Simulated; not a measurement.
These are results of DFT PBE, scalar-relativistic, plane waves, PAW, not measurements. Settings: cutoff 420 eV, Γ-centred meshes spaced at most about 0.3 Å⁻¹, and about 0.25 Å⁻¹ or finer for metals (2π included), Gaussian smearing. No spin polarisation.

All energies are static (0 K, no zero-point motion).

**Question.** Order these relaxed structures of Ge4MoPt by energy, lowest first, with the energy over the lowest of them.
A.

Space group P-3m1 (No. 164). a = 3.180 Å, b = 3.180 Å, c = 11.777 Å, α = 90.00°, β = 90.00°, γ = 120.00°
```json
{"atom": "Ge", "site": "2d", "symmetry": "3m.", "x": "0.3333", "y": "0.6667", "z": "0.8432"}
{"atom": "Ge", "site": "2d", "symmetry": "3m.", "x": "0.3333", "y": "0.6667", "z": "0.3415"}
{"atom": "Mo", "site": "1b", "symmetry": "-3m.", "x": "0.0000", "y": "0.0000", "z": "0.5000"}
{"atom": "Pt", "site": "1a", "symmetry": "-3m.", "x": "0.0000", "y": "0.0000", "z": "0.0000"}
```

B.

Space group P2_1/m (No. 11). a = 7.217 Å, b = 3.535 Å, c = 8.062 Å, α = 90.00°, β = 95.89°, γ = 90.00°
```tsv
atom	site	symmetry	x	y	z
Ge	2e	m	0.2524	0.7500	0.5080
Ge	2e	m	0.9491	0.7500	0.3217
Ge	2e	m	0.1386	0.2500	0.0869
Ge	2e	m	0.5218	0.2500	0.8690
Mo	2e	m	0.2356	0.7500	0.8551
Pt	2e	m	0.4162	0.2500	0.3421
```

**Answer.** B (0 meV/atom), A (138 meV/atom). Counting Ge atoms around Mo and Pt (those within 1.25 times the shortest such distance or 1.15 times the sum of covalent radii): B has Mo 9, Pt 6; A has Mo 6, Pt 6. B holds Ge–Ge pairs (shortest 2.52 Å); in A the shortest Ge–Ge distance is 2.85 Å, near bonding range too. Both come from invented guesses.

These runs have no spin–orbit coupling, which can matter for Pt. Cells relaxed within their symmetry can be saddle points. Some structure types and database cells were kept out of the candidates from the start, so a known form may be missing.
